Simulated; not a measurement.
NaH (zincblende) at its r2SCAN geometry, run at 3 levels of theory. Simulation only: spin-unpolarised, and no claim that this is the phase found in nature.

The LDA input:
```yaml
crystal:
  lattice:
    - [0.0, 2.5969210608, 2.5969210608]
    - [2.5969210608, 0.0, 2.5969210608]
    - [2.5969210608, 2.5969210608, 0.0]
  atoms:
    - { symbol: Na, position: [0.0, 0.0, 0.0] }
    - { symbol: H, position: [0.25, 0.25, 0.25] }
kpoints:
  mp_grid: { grid: [8, 8, 8] }
  band_path:
    path:
      - [0.0, 0.0, 0.0]
      - [-0.5, -0.5, 0.0]
      - [-0.375, -0.375, 0.25]
      - [-0.375, 0.0, 0.375]
      - [0.0, 0.0, 0.5]
      - [-0.5, -0.25, 0.25]
      - [0.25, -0.5, -0.25]
    npoints: 1
hamiltonian:
  xc: lda
scf:
  occupations: { method: fixed }
  n_extra_bands: 4
output:
  forces: true
  stress: true
  eigenvalues: true
  write_density: true
  write_potential: true
  elf: true
  volumetric_format: npy
```

Main results, then, where recorded, the levels near the gap in eV from the Fermi energy (columns number the bands from 0), one row a point of the path (Γ, X, U, K, L, W, W):
```
Crystal: 2 atoms, lattice volume = 35.027 Å³
Symmetry: 24 space group operations
Space group: F-43m (ITA 216)
```
```
Basis set: ecut = 420 eV, 701 PW (Γ)
k-points: 29 of 512 (time reversal used)
SCF converged after 6 iterations
Free energy (F): -1482.525387 eV
Fermi energy:    -0.458571 eV
--- Stress (GPa, compression-positive) ---
       -1.265281       0.000000       0.000000
        0.000000      -1.265281       0.000000
        0.000000       0.000000      -1.265281
  P = ⅓ Tr σ = -1.2653 GPa (-12.653 kbar)
```
```tsv
band_2	band_3	band_4	band_5	band_6	band_7
-22.097	-22.097	-2.991	8.131	13.049	13.049
-22.114	-22.114	-0.094	4.718	7.113	9.421
-22.125	-22.111	-0.087	5.011	5.662	9.864
-22.125	-22.111	-0.087	5.011	5.662	9.864
-22.104	-22.104	-0.753	3.269	10.460	12.306
-22.127	-22.115	0.000	5.582	5.730	6.944
-22.127	-22.115	0.000	5.582	5.730	6.944
```

LDA gives an indirect gap of 3.27 eV, from W to L; the least direct gap is 4.02 eV at L.

Question: In the first input these blocks are replaced (the band path and keys that only write files left aside):
```yaml
crystal:
  # lattice and atoms as above
  host: atoms
kpoints:
  mp_grid: { grid: [6, 6, 6] }
hamiltonian:
  xc:
    exchange: pbe
    correlation: pbe
    exx: { coeff: inverse_dielectric }
```
What comes out?

Answer:
```
ε∞ on k-mesh 4×4×4 of a primitive cell: xx 2.7467, yy 2.7467, zz 2.7467; 3/Tr ε∞, of that cell with its empty space = 0.3640667051377166
Basis set: ecut = 420 eV, 701 PW (Γ)
k-points: 16 of 216 (time reversal used)
hybrid outer 1: dexx = +5.779e-3 eV, tail = 2.69e-5 eV
hybrid outer 2: dexx = +4.411e-7 eV, tail = 1.96e-8 eV, Δε = 5.79e-3 eV
hybrid SCF converged: 2 outer / 10 inner (+2 warm-up)
Free energy (F): -1503.122351 eV
Fermi energy:    -2.031778 eV
--- Stress (GPa, compression-positive) ---
       -0.046124       0.000000       0.000000
        0.000000      -0.046124       0.000000
        0.000000       0.000000      -0.046124
  P = ⅓ Tr σ = -0.0461 GPa (-0.461 kbar)
```
```tsv
band_2	band_3	band_4	band_5	band_6	band_7
-25.206	-25.206	-3.209	11.238	16.473	16.473
-25.220	-25.220	-0.069	7.683	10.161	12.716
-25.229	-25.217	-0.066	7.942	8.751	13.180
-25.229	-25.217	-0.066	7.942	8.751	13.180
-25.211	-25.211	-0.779	6.138	13.751	15.680
-25.231	-25.220	0.022	8.521	8.746	10.249
-25.231	-25.220	0.022	8.521	8.746	10.249
```
The DDH-PBE0 gap is indirect, 6.12 eV (W to L), below the direct gap of 6.92 eV at L. The mean stress, 0.0 GPa, is small, and the program warns that its thresholds are loose for a hybrid's stress.

Question: In the first input these blocks are replaced (the band path and keys that only write files left aside):
```yaml
kpoints:
  mp_grid: { grid: [6, 6, 6] }
hamiltonian:
  xc: pbe0
```
What comes out?

Answer:
```
Basis set: ecut = 420 eV, 701 PW (Γ)
k-points: 16 of 216 (time reversal used)
hybrid outer 1: dexx = +1.941e-3 eV, tail = 6.00e-6 eV
hybrid outer 2: dexx = +1.086e-7 eV, tail = 5.27e-9 eV, Δε = 2.76e-3 eV
hybrid SCF converged: 2 outer / 10 inner (+2 warm-up)
Free energy (F): -1502.945438 eV
Fermi energy:    -1.495227 eV
--- Stress (GPa, compression-positive) ---
        0.049320       0.000000       0.000000
        0.000000       0.049320       0.000000
        0.000000       0.000000       0.049320
  P = ⅓ Tr σ = 0.0493 GPa (0.493 kbar)
```
```tsv
band_2	band_3	band_4	band_5	band_6	band_7
-24.195	-24.195	-3.094	10.302	15.492	15.492
-24.210	-24.210	-0.067	6.851	9.317	11.785
-24.220	-24.207	-0.064	7.126	7.891	12.247
-24.220	-24.207	-0.064	7.126	7.891	12.247
-24.201	-24.201	-0.751	5.343	12.795	14.716
-24.222	-24.211	0.022	7.695	7.916	9.322
-24.222	-24.211	0.022	7.695	7.916	9.322
```
PBE0 gives an indirect gap of 5.32 eV, from W to L; the least direct gap is 6.09 eV at L. The mean stress, 0.0 GPa, is small, and the program warns that its thresholds are loose for a hybrid's stress.

Small level splittings and stresses of the hybrids carry the error of their coarser meshes.

Totals of different functionals can't be compared.

Cost: 7 timed runs behind this (inputs of 2 atoms) took 0.85 to 20 s of wall time each (median 4.8 s), on 2 threads of Arm Neoverse V1. Among them: LDA single point, 0.85 s; PBE band structure, 1.2 s; r2SCAN relaxation, 4.5 s; PBE relaxation, 6.5 s; PBE0 single point, 17 s. Launch command: `dft run input.yaml --threads 2 --pin off --max-ram 2211MiB --backend cpu --events-out ev --progress --plain --runs-dir out`. This isn't a like-for-like benchmark. The machines were shared with other jobs. The program was a development build.
